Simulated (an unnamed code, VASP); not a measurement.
**Two plane-wave programs on Zn2SnN3**

The input INCAR:

```
  ALGO = Normal
  EDIFF = 1E-6
  EDIFFG = -0.04
  ENCUT = 600
  GGA = PE
  IBRION = 2
  ISIF = 3
  ISMEAR = 0
  LASPH = True
  LCHARG = False
  LREAL = False
  LWAVE = False
  NELM = 60
  NSW = 90
  PREC = Accurate
  SIGMA = 0.1
```

Contents of KPOINTS:

```
k-points
0
Gamma
  6 6 2
```

The input POSCAR:

```
Zn2SnN3
1.0
    3.4400808600      0.0000000000      0.0000000000
   -1.7200404300      2.9791974200      0.0000000000
    0.0000000000      0.0000000000      8.4291532300
Zn Sn N
2 1 3
Direct
    0.3333333300      0.6666666700      0.6638077500
    0.6666666700      0.3333333300      0.3361922500
    0.0000000000      0.0000000000      0.0000000000
    0.3333333300      0.6666666700      0.1732381300
    0.6666666700      0.3333333300      0.8267618700
    0.0000000000      0.0000000000      0.5000000000
```

Input for the unnamed code:

```yaml
crystal:
  lattice:
    - [3.44008086, 0.0, 0.0]
    - [-1.72004043, 2.97919742, 0.0]
    - [0.0, 0.0, 8.42915323]
  atoms:
    - { symbol: Zn, position: [0.33333333, 0.66666667, 0.66380775] }
    - { symbol: Zn, position: [0.66666667, 0.33333333, 0.33619225] }
    - { symbol: Sn, position: [0.0, 0.0, 0.0] }
    - { symbol: "N", position: [0.33333333, 0.66666667, 0.17323813] }
    - { symbol: "N", position: [0.66666667, 0.33333333, 0.82676187] }
    - { symbol: "N", position: [0.0, 0.0, 0.5] }
basis:
  ecutwfc: 420
kpoints:
  mp_grid: { grid: [6, 6, 2] }
hamiltonian:
  xc: pbe
scf:
  occupations: { method: gaussian, width: 0.1 }
  lower_state_search: "off"
output:
  forces: true
  stress: true
  eigenvalues: true
relax:
  adjacent_minimum: "off"
  f_tol: 0.04
  max_steps: 70
  cell: { stress_tol: 0.4 }
```

Change from the starting cell: species swapped into the Sn2PbSe3 type (P-3m1, No. 164).

Alike in both runs: task relaxation of cell and atoms; functional PBE; k mesh 6 × 6 × 2; occupations gaussian, width 0.1 eV; no spin polarisation.

|  | VASP | unnamed code |
| --- | --- | --- |
| version | VASP 6.6.1 | unnamed code |
| potentials or method | VASP PAW PBE potentials, release 64 (Zn, Sn_d, N) | scalar-relativistic, plane waves, PAW |
| plane-wave cutoff (eV) | 600 | 420 |
| valence electrons in the cell | 53 | 53 |

|  | VASP | unnamed code | unnamed code less VASP |
| --- | --- | --- | --- |
| gap on the k mesh at the Fermi level, each at its own relaxed structure (eV) | none | none | - |
| relaxed volume (Å³/atom) | 11.21 | 11.17 | -0.039 |
| relaxed cell length with the largest relative difference (Å) | 7.755 | 7.739 | -0.0164 |
| energy change over the relaxation (meV/atom) | -353 | -356 | -3.4 |

A gap of «none» marks a metal or a gap that the smearing closes.

Caveats: the k mesh is coarse (spacing up to 0.37 Å⁻¹), so the values aren't converged; the volume moved by over 15 % (VASP).

How long it took:

- unnamed code: 41 s of wall time on 1 thread of an Intel Xeon at 2.5 GHz (Skylake/Cascade Lake), started by `dft run input.yaml --threads 1 --pin off --max-ram 2560MiB --backend cpu --events-out ev --progress --plain --runs-dir out`.

Each run was timed once on a shared host, so it is rough. The unnamed code's time covers its whole relaxation, of 8 steps. The unnamed code was a development build. These times show the scale of the cost.
